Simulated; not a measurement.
**(110) slabs of zincblende CdTe: levels below vacuum by thickness and ending**

Calculated with an electronic-structure code (density functional theory, PAW, plane waves); no spin–orbit coupling unless a column names it. Both faces alike, 1×1 cell, over 10 Å of vacuum, atoms relaxed with PBEsol at the bulk lattice; levels by HSE06 on a 4×3×1 mesh. Either level can be a surface state, most often on bare faces.

| ending | thickness as cut (Å) | top filled level below vacuum (eV) | lowest empty level below vacuum (eV) | gap (eV) | PBEsol gap (eV) |
| --- | --- | --- | --- | --- | --- |
| bare | 11.5 | 5.74 | 3.66 | 2.07 | 1.21 |
| bare | 16.1 | 5.73 | 3.77 | 1.96 | 1.08 |
| bare | 20.6 | 5.72 | 3.84 | 1.89 | 0.99 |

As the bare slab thickens from 11.5 to 20.6 Å, the HSE06 gap narrows from 2.07 to 1.89 eV, almost entirely because the lowest empty level moves deeper below vacuum. The top filled level hardly shifts. This asymmetry is what quantum confinement would give in CdTe: the conduction-band edge, largely Cd s in character, has a small effective mass and responds strongly to thickness, whereas the Te p-derived valence edge is heavier. A filled Te dangling-bond state at the surface would also be nearly independent of thickness, so the steady upper level alone does not establish a heavy bulk-like hole. The marked descent of the empty level suggests a state extending through the slab rather than one confined to surface Cd atoms. PBEsol gives smaller gaps but a similar narrowing, so the trend does not hinge on the hybrid functional. The empty level is still falling at the largest thickness, so its position there cannot be taken as the electron affinity of a thick crystal.

Cost: 11 timed runs behind this (inputs of 2 to 20 atoms) needed 2.4 s to 3.6 min of wall time each (median 15 s), on 7 to 8 threads of Arm Neoverse V2, plus one NVIDIA GB300 GPU for 8 of the runs. Among them: PBEsol single point (2 atoms), 3.3 s on 7 threads; HSE06 single point (4 runs, 2 to 20 atoms), 27 s to 3.6 min each on 7 to 8 threads, plus one NVIDIA GB300 GPU for 3 of the runs. The times give a sense of scale, and aren't a controlled comparison. The hosts were shared, so the times are rough. The program was a development build.
